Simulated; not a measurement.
## In2SbAs: rattling a relaxed structure

The cell was found from a structure generator's guess, not taken from experiment.

These are results of an electronic-structure code, DFT PBE, scalar-relativistic, plane waves, PAW, not measurements. Settings: cutoff 420 eV, Γ-centred mesh 12×12×6 on the computed 4-atom cell, Gaussian smearing of 0.10 eV; no spin polarisation.

The cell below (4 atoms, space group P3m1 (No. 156)) is relaxed within its symmetry.

```xyz
4
Lattice="4.5241 0.0000 0.0000 -2.2621 3.9180 0.0000 0.0000 0.0000 7.4495" Properties=species:S:1:pos:R:3 pbc="T T T"
In    0.0000    0.0000    3.6257
In    2.2621    1.3060    0.1133
Sb    0.0000    0.0000    6.5039
As    2.2621    1.3060    2.8011
```

For the test a repeat of it with 8 atoms (edges 4.52, 4.52, 14.90 Å) was strained at random (σ = 1.5 % a component), the atoms were moved at random (σ = 0.15 Å), and all was relaxed again on a coarse 6×6×2 mesh (in the run’s order of axes) with 0.20 eV smearing, with no symmetry imposed.

Spin–orbit coupling, which can matter for Sb, is left out.

Question: Does it come back?

Answer: It returns, within 1 meV/atom of the unmoved cell on that mesh and with the same symmetry when read at 0.1 Å (Cm at 0.01 Å, so small strains and shifts remain). So it is stable against the distortions that fit this cell and that this random move excites. Modes that don't fit the cell aren't tested.

Wall-clock times, where recorded: PBE single point (8 atoms), 23 s; PBE cell relaxation (2 runs, 4 to 8 atoms), 2.3 to 9.4 min each. They ran on one thread of Arm Neoverse V1. Launch command: `dft run input.yaml --threads 1 --pin off --max-ram 3072MiB --backend cpu --events-out ev --progress --plain --runs-dir out`. This isn't a like-for-like benchmark. The hosts were shared, and the program was a development build.
